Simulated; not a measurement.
# Calculated gradients around a point defect for ZnF2 with Rb replacing Zn

Defect: Rb replacing Zn, cell charge -1, 36 atoms; a supercell of ZnF2 (rutile type, P4_2/mnm) built from a Materials Project structure (computed, not necessarily an observed phase), with the ions relaxed around the defect (PBE).

```cif
data_RbZn11F24
_symmetry_space_group_name_H-M 'Pmmm'
_symmetry_Int_Tables_number 47
_cell_length_a 6.6510
_cell_length_b 6.6510
_cell_length_c 9.3987
_cell_angle_alpha 90.000
_cell_angle_beta 90.000
_cell_angle_gamma 90.000
loop_
_atom_site_label
_atom_site_type_symbol
_atom_site_symmetry_multiplicity
_atom_site_Wyckoff_symbol
_atom_site_fract_x
_atom_site_fract_y
_atom_site_fract_z
Rb Rb 1 b 0.5000 0.0000 0.0000
Zn2 Zn 2 s 0.5000 0.0000 0.3409
Zn4 Zn 1 e 0.0000 0.5000 0.0000
Zn5 Zn 2 r 0.0000 0.5000 0.3352
Zn7 Zn 2 q 0.0000 0.0000 0.8283
Zn9 Zn 1 c 0.0000 0.0000 0.5000
Zn10 Zn 2 t 0.5000 0.5000 0.8291
Zn12 Zn 1 h 0.5000 0.5000 0.5000
F13 F 4 w 0.7219 0.0000 0.7921
F15 F 2 j 0.6992 0.0000 0.5000
F16 F 4 x 0.1932 0.5000 0.8322
F18 F 2 l 0.2004 0.5000 0.5000
F19 F 2 o 0.5000 0.6647 0.0000
F20 F 4 v 0.5000 0.6947 0.3355
F22 F 2 m 0.0000 0.1945 0.0000
F23 F 4 u 0.0000 0.2053 0.3425
```

One atom of each set is listed.

All values are calculated (DFT, r2SCAN, plane waves and PAW, scalar-relativistic, 500 eV cutoff, Γ-centred 3×3×2 k-points, Fermi–Dirac smearing 0.01 eV, cell charge -1), not measured.

Conventions: |V_zz| ≥ |V_yy| ≥ |V_xx|, η = (V_xx − V_yy)/V_zz, C_Q = eQV_zz/h.

Moments used: Q(85Rb) = 276.0 mb; Q(67Zn) = 122.0 mb. A dash for C_Q marks nuclei without such a moment.

The last gradient column comes from a run on the pure host: its own cell of 6 atoms at the same lattice, r2SCAN, 7×7×11 k-points, ions relaxed with PBE. Small differences can come from the two k-meshes.

Q: What gradients do the nuclei at and around the defect feel?

A: The run is not spin-polarised.

```
site  atoms alike  distance (Å)  V_zz (10²¹ V/m²)     η  C_Q (MHz)  V_zz (η) in the pure host
  Rb            1          0.00            -13.69  0.68      -91.4             Zn 2.13 (0.01)
 F19            2          2.23             10.32  0.37          –               -8.39 (0.40)
 F13            4          2.45             12.13  0.06          –               -8.39 (0.40)
 Zn2            2          3.20             -2.56  0.78      -7.55                2.13 (0.01)
 F22            2          3.57             -7.56  0.38          –               -8.39 (0.40)
Zn10            2          3.69             -4.35  0.09      -12.8                2.13 (0.01)
 Zn9            1          5.76              0.51  0.09       1.49                2.13 (0.01)
 F18            2          6.09             -8.33  0.50          –               -8.39 (0.40)
```

The nearest sites are listed, then the nearest (where missing) and the farthest of each element: 8 of 16 sites, with |V_zz| up to 8.55 on the others.

Against the pure host, among the host's own atoms, the gradient tensor moves most on F19 at 2.23 Å, by 12.91 along its most changed direction (V_zz from -8.39 to 10.32, now along another axis); on F18, the farthest listed (6.09 Å), it moves by 0.44. On F19, F13 and Zn10 the largest value lies along another axis than in the host, so the two V_zz can't be compared directly. On Zn2 the defect's part outweighs the host's, and V_zz turns sign along the same axis.

The impurity has 6 F at 2.23–2.45 Å.

The defect repeats with the cell of 36 atoms, so it feels its images. F22, Zn10, Zn9 and F18 lie about as near to a second image as to the first, so V_zz and η there (zeros too) aren't those beside a lone defect. The relaxation keeps the site symmetry mmm of the start, so the impurity can't leave its site; a start off the site could end lower. A uniform background compensates the cell's charge. Without spin–orbit coupling (the program notes it for Rb) the gradients can shift by some per cent, and by up to a factor of two, as the program warns. The cell keeps the host's lattice, and with the defect in it the r2SCAN pressure is 8 GPa (in a charged cell this depends on the convention for the mean potential). At these positions the forces reach 0.3 eV/Å with r2SCAN.

Of two timed runs behind this (inputs of 6 to 36 atoms), the shorter needed 21 s of wall time and the longer 3.2 min, on one thread of Arm Neoverse V1 or Arm Neoverse V2. Launch command: `dft run input.yaml --threads 1 --pin off --max-ram 3072MiB --backend cpu --events-out ev --progress --plain --runs-dir out`. The machines were shared with other jobs. The program was a development build.
